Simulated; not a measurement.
A relaxation computed with an electronic-structure code, from input to last step.

```yaml
crystal:
  lattice:
    - [2.1633028705, 1.2489834945, 3.6405874216]
    - [-2.1633028705, 1.2489834945, 3.6405874216]
    - [0.0, -2.4979669892, 3.6405874216]
  atoms:
    - { symbol: B, position: [0.1775, 0.3225, 0.75] }
    - { symbol: B, position: [0.75, 0.1775, 0.3225] }
    - { symbol: B, position: [0.3225, 0.75, 0.1775] }
    - { symbol: B, position: [0.8225, 0.6775, 0.25] }
    - { symbol: B, position: [0.25, 0.8225, 0.6775] }
    - { symbol: B, position: [0.6775, 0.25, 0.8225] }
    - { symbol: C, position: [0.5, 0.5, 0.5] }
    - { symbol: C, position: [0.0, 0.0, 0.0] }
basis:
  ecutwfc: 420
kpoints:
  mp_grid: { grid: [6, 6, 6] }
hamiltonian:
  xc: pbe
scf:
  occupations: { method: gaussian, width: 0.1 }
  lower_state_search: "off"
output:
  forces: true
  stress: true
  eigenvalues: true
relax:
  adjacent_minimum: "off"
  f_tol: 0.04
  max_steps: 70
  cell: { stress_tol: 0.4 }
```

```bash
dft run input.yaml --threads 1 --pin off --max-ram 2560MiB --backend cpu --events-out ev --progress --plain --runs-dir out
```

Theory: DFT PBE, scalar-relativistic, plane waves, PAW.

Of 12 frames 9 are shown, positions in Å and forces in eV/Å; the SCF threshold varies from step to step. Steps run on the plane waves of an earlier cell, with a Pulay correction in the pressure. The basis is chosen afresh for the last frame, the zero of the energies, and at times for earlier ones too; energy and pressure step there, also at an unchanged geometry. The mark taken_back stands on steps that the optimiser undid.

```xyz
8
Lattice="2.1633 1.2490 3.6406 -2.1633 1.2490 3.6406 0.0000 -2.4980 3.6406" Properties=species:S:1:pos:R:3:forces:R:3 pbc="T T T" step=1 free_energy_over_end_meV_per_atom=1056.53 pressure_GPa=14.44
B    -0.3137   -1.2490    4.5507   -1.4446    0.0000    0.0000
B     1.2385    0.3528    4.5507    0.7223   -1.2510    0.0000
B    -0.9248    0.8961    4.5507    0.7223    1.2510    0.0000
B     0.3137    1.2490    6.3710    1.4446    0.0000    0.0000
B    -1.2385   -0.3528    6.3710   -0.7223    1.2510    0.0000
B     0.9248   -0.8961    6.3710   -0.7223   -1.2510    0.0000
C     0.0000    0.0000    5.4609    0.0000    0.0000    0.0000
C     0.0000    0.0000    0.0000    0.0000    0.0000    0.0000
8
Lattice="2.1811 1.2592 3.5790 -2.1811 1.2592 3.5790 0.0000 -2.5185 3.5790" Properties=species:S:1:pos:R:3:forces:R:3 pbc="T T T" step=2 free_energy_over_end_meV_per_atom=927.93 pressure_GPa=9.07
B    -0.4087   -1.2592    4.4737   -1.7541    0.0000    0.0000
B     1.2949    0.2757    4.4737    0.8770   -1.5191    0.0000
B    -0.8862    0.9836    4.4737    0.8770    1.5191    0.0000
B     0.4087    1.2592    6.2632    1.7541    0.0000    0.0000
B    -1.2949   -0.2757    6.2632   -0.8770    1.5191    0.0000
B     0.8862   -0.9836    6.2632   -0.8770   -1.5191    0.0000
C     0.0000    0.0000    5.3684    0.0000    0.0000    0.0000
C     0.0000    0.0000    0.0000    0.0000    0.0000    0.0000
8
Lattice="2.2485 1.2982 3.4377 -2.2485 1.2982 3.4377 0.0000 -2.5964 3.4377" Properties=species:S:1:pos:R:3:forces:R:3 pbc="T T T" step=3 free_energy_over_end_meV_per_atom=631.17 pressure_GPa=-10.77
B    -0.6240   -1.2982    4.2971   -1.5022    0.0000    0.0000
B     1.4363    0.1087    4.2971    0.7511   -1.3010    0.0000
B    -0.8122    1.1895    4.2971    0.7511    1.3010    0.0000
B     0.6240    1.2982    6.0160    1.5022    0.0000    0.0000
B    -1.4363   -0.1087    6.0160   -0.7511    1.3010    0.0000
B     0.8122   -1.1895    6.0160   -0.7511   -1.3010    0.0000
C     0.0000    0.0000    5.1566    0.0000    0.0000    0.0000
C     0.0000    0.0000    0.0000    0.0000    0.0000    0.0000
8
Lattice="2.1482 1.2402 3.2493 -2.1482 1.2402 3.2493 0.0000 -2.4805 3.2493" Properties=species:S:1:pos:R:3:forces:R:3 pbc="T T T" step=5 free_energy_over_end_meV_per_atom=86.92 pressure_GPa=-17.99
B    -0.9840   -1.2402    4.0616   -0.9034    0.0000    0.0000
B     1.5661   -0.2320    4.0616    0.4517   -0.7823    0.0000
B    -0.5821    1.4723    4.0616    0.4517    0.7823    0.0000
B     0.9840    1.2402    5.6862    0.9034    0.0000    0.0000
B    -1.5661    0.2320    5.6862   -0.4517    0.7823    0.0000
B     0.5821   -1.4723    5.6862   -0.4517   -0.7823    0.0000
C     0.0000    0.0000    4.8739    0.0000    0.0000    0.0000
C     0.0000    0.0000    0.0000    0.0000    0.0000    0.0000
8
Lattice="2.0429 1.1795 3.2886 -2.0429 1.1795 3.2886 0.0000 -2.3589 3.2886" Properties=species:S:1:pos:R:3:forces:R:3 pbc="T T T" step=6 free_energy_over_end_meV_per_atom=79.73 pressure_GPa=9.78
B    -1.0696   -1.1795    4.1107    2.8992    0.0000    0.0000
B     1.5563   -0.3366    4.1107   -1.4496    2.5108    0.0000
B    -0.4866    1.5161    4.1107   -1.4496   -2.5108    0.0000
B     1.0696    1.1795    5.7550   -2.8992    0.0000    0.0000
B    -1.5563    0.3366    5.7550    1.4496   -2.5108    0.0000
B     0.4866   -1.5161    5.7550    1.4496    2.5108    0.0000
C     0.0000    0.0000    4.9329    0.0000    0.0000    0.0000
C     0.0000    0.0000    0.0000    0.0000    0.0000    0.0000
8
Lattice="1.9353 1.1173 3.3678 -1.9353 1.1173 3.3678 0.0000 -2.2347 3.3678" Properties=species:S:1:pos:R:3:forces:R:3 pbc="T T T" step=7 free_energy_over_end_meV_per_atom=188.53 pressure_GPa=44.10 taken_back
B    -0.8452   -1.1173    4.2098   -2.5113    0.0000    0.0000
B     1.3902   -0.1733    4.2098    1.2556   -2.1748    0.0000
B    -0.5451    1.2906    4.2098    1.2556    2.1748    0.0000
B     0.8452    1.1173    5.8937    2.5113    0.0000    0.0000
B    -1.3902    0.1733    5.8937   -1.2556    2.1748    0.0000
B     0.5451   -1.2906    5.8937   -1.2556   -2.1748    0.0000
C     0.0000    0.0000    5.0517    0.0000    0.0000    0.0000
C     0.0000    0.0000    0.0000    0.0000    0.0000    0.0000
8
Lattice="2.0433 1.1797 3.3469 -2.0433 1.1797 3.3469 0.0000 -2.3593 3.3469" Properties=species:S:1:pos:R:3:forces:R:3 pbc="T T T" step=8 free_energy_over_end_meV_per_atom=0.08 pressure_GPa=0.88
B    -0.9762   -1.1797    4.1836   -0.3098    0.0000    0.0000
B     1.5097   -0.2556    4.1836    0.1549   -0.2683    0.0000
B    -0.5335    1.4353    4.1836    0.1549    0.2683    0.0000
B     0.9762    1.1797    5.8570    0.3098    0.0000    0.0000
B    -1.5097    0.2556    5.8570   -0.1549    0.2683    0.0000
B     0.5335   -1.4353    5.8570   -0.1549   -0.2683    0.0000
C     0.0000    0.0000    5.0203    0.0000    0.0000    0.0000
C     0.0000    0.0000    0.0000    0.0000    0.0000    0.0000
8
Lattice="2.0486 1.1828 3.3348 -2.0486 1.1828 3.3348 0.0000 -2.3656 3.3348" Properties=species:S:1:pos:R:3:forces:R:3 pbc="T T T" step=10 free_energy_over_end_meV_per_atom=0.02 pressure_GPa=-0.45
B    -0.9911   -1.1828    4.1685   -0.0179    0.0000    0.0000
B     1.5199   -0.2669    4.1685    0.0090   -0.0155    0.0000
B    -0.5288    1.4497    4.1685    0.0090    0.0155    0.0000
B     0.9911    1.1828    5.8360    0.0179    0.0000    0.0000
B    -1.5199    0.2669    5.8360   -0.0090    0.0155    0.0000
B     0.5288   -1.4497    5.8360   -0.0090   -0.0155    0.0000
C     0.0000    0.0000    5.0023    0.0000    0.0000    0.0000
C     0.0000    0.0000    0.0000    0.0000    0.0000    0.0000
8
Lattice="2.0476 1.1822 3.3322 -2.0476 1.1822 3.3322 0.0000 -2.3643 3.3322" Properties=species:S:1:pos:R:3:forces:R:3 pbc="T T T" step=12 free_energy_over_end_meV_per_atom=0.00 pressure_GPa=0.07
B    -0.9913   -1.1822    4.1652   -0.0003    0.0000    0.0000
B     1.5194   -0.2674    4.1652    0.0002   -0.0003    0.0000
B    -0.5281    1.4496    4.1652    0.0002    0.0003    0.0000
B     0.9913    1.1822    5.8313    0.0003    0.0000    0.0000
B    -1.5194    0.2674    5.8313   -0.0002    0.0003    0.0000
B     0.5281   -1.4496    5.8313   -0.0002   -0.0003    0.0000
C     0.0000    0.0000    4.9983    0.0000    0.0000    0.0000
C     0.0000    0.0000    0.0000    0.0000    0.0000    0.0000
```

The start puts this composition into another compound's structure type, which needn't suit it. At the end the space group is R-3c (tolerance 0.05 Å).

The run took 28 s on 1 thread of Arm Neoverse V2, on a shared host, peak memory 0.33 GiB.

The k mesh is coarse.